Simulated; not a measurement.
## CsCl-type LuSb

Method: PBE, scalar-relativistic; no spin polarisation; PAW, 420 eV, Γ-centred 10×10×10 mesh, 0.05 eV Gaussian smearing. The datasets are the program's generated set soft_2.

```
Lu Sb
1.0
     3.74050    0.00000    0.00000
     0.00000    3.74050    0.00000
     0.00000    0.00000    3.74050
Lu Sb
1 1
Cartesian
  0.0000 0.0000 0.0000
  1.8702 1.8702 1.8702
```

This is a trial structure: such lanthanide and actinide compounds mostly take the rock-salt structure.

Cell and atoms are those of this level's equilibrium.

The cell has space group Pm-3m (read at 0.01 Å). In it the stress is -0.09, -0.09, -0.09, 0.00, 0.00, 0.00 GPa and the largest force component 0.000 eV/Å. Each change below starts from this cell, without further relaxation. Stress is in GPa, positive in compression, in the order xx, yy, zz, yz, xz, xy; energies are counted from the cell above and are free energies with the smearing's entropy, which match forces and stress in a metal.

Problem. What happens when atom 2 (Sb) is moved by 0.20 Å along z?

Solution. The energy changes by 36.2 meV per cell, and the force on it along the shift is -0.405 eV/Å (−F/u = 2.02 eV/Å²). Stress: 1.08, 1.08, -0.28, 0.00, 0.00, 0.00.
| atom | Fx (eV/Å) | Fy | Fz |
| --- | --- | --- | --- |
| Lu1 | 0.000 | 0.000 | 0.405 |
| Sb2 | 0.000 | 0.000 | -0.405 |
In a harmonic crystal the energy would rise by −½F·u = ½ × 2.02 × 0.20² eV = 40.5 meV, close to the run's value; the rest is anharmonic or numerical.

Problem. What happens when atom 1 (Lu) is moved by 0.20 Å along z?

Solution. The energy changes by 36.2 meV per cell, and the force on it along the shift is -0.405 eV/Å (−F/u = 2.02 eV/Å²). Stress: 1.08, 1.08, -0.28, 0.00, 0.00, 0.00.
```tsv
atom	Fx (eV/Å)	Fy	Fz
Lu1	0.000	0.000	-0.405
Sb2	0.000	0.000	0.405
```
In a harmonic crystal the energy would rise by −½F·u = ½ × 2.02 × 0.20² eV = 40.5 meV, close to the run's value; the rest is anharmonic or numerical.

Problem. What stress follows from an engineering strain of 2 % in xy, atoms carried along?

Solution. -0.12, -0.12, -0.09, 0.00, 0.00, 0.85 GPa; the energy changes by -2.9 meV per cell.
The stress changes with the wrong sign for a stable crystal (a clamped-atom constant of about -42 GPa), so the cell is unstable against this strain on this mesh; in a metal a finer mesh can change the sign.

Problem. What stress follows from an engineering strain of -2 % in yz, atoms carried along?

Solution. -0.09, -0.12, -0.12, -0.85, 0.00, 0.00 GPa; the energy changes by -2.9 meV per cell.
The stress changes with the wrong sign for a stable crystal (a clamped-atom constant of about -42 GPa), so the cell is unstable against this strain on this mesh; in a metal a finer mesh can change the sign.

Problem. All atoms and the cell are disturbed at random:
```xyz
2
Lattice="3.7183 -0.0155 0.0112 -0.0155 3.7412 0.0165 0.0112 0.0165 3.6872" Properties=species:S:1:pos:R:3 pbc="T T T"
Lu    0.0092   -0.0512    0.0011
Sb    1.8478    1.9224    1.8564
```
Give the energy change, the stress and the forces.

Solution. 13.2 meV per cell; stress 1.99, 1.15, 1.23, 0.34, 0.28, -0.37 GPa.
```
atom  Fx (eV/Å)      Fy      Fz
 Lu1     -0.027   0.236  -0.010
 Sb2      0.027  -0.236   0.010
```

Problem. All atoms and the cell are disturbed at random:
```xyz
2
Lattice="3.7166 -0.0371 0.0178 -0.0371 3.6451 0.0143 0.0178 0.0143 3.7850" Properties=species:S:1:pos:R:3 pbc="T T T"
Lu    0.0068    0.0431   -0.0493
Sb    1.8418    1.7680    1.9579
```
Give the energy change, the stress and the forces.

Solution. 18.0 meV per cell; stress 2.53, 0.93, 1.22, 0.10, 0.25, -0.79 GPa.
| atom | Fx (eV/Å) | Fy | Fz |
| --- | --- | --- | --- |
| Lu1 | -0.049 | -0.169 | 0.279 |
| Sb2 | 0.049 | 0.169 | -0.279 |

For elements this heavy, spin–orbit coupling would shift levels and gaps; it isn't included here. A displaced or strained copy of the relaxed cell lay 1.5 meV/atom lower, so the structure isn't a true minimum at this level, unless the mesh, which matters in a metal, makes it so.

Time and hardware: 7 timed runs behind this (PBE single point; inputs of 2 atoms) needed 9.5 to 54 s of wall time each (median 15 s), on 2 threads of Arm Neoverse V1. Launch command: `dft run input.yaml --threads 2 --pin off --max-ram 2662MiB --backend cpu --events-out ev --progress --plain --runs-dir out`. The hosts were shared, so the times are rough. The program was a development build.
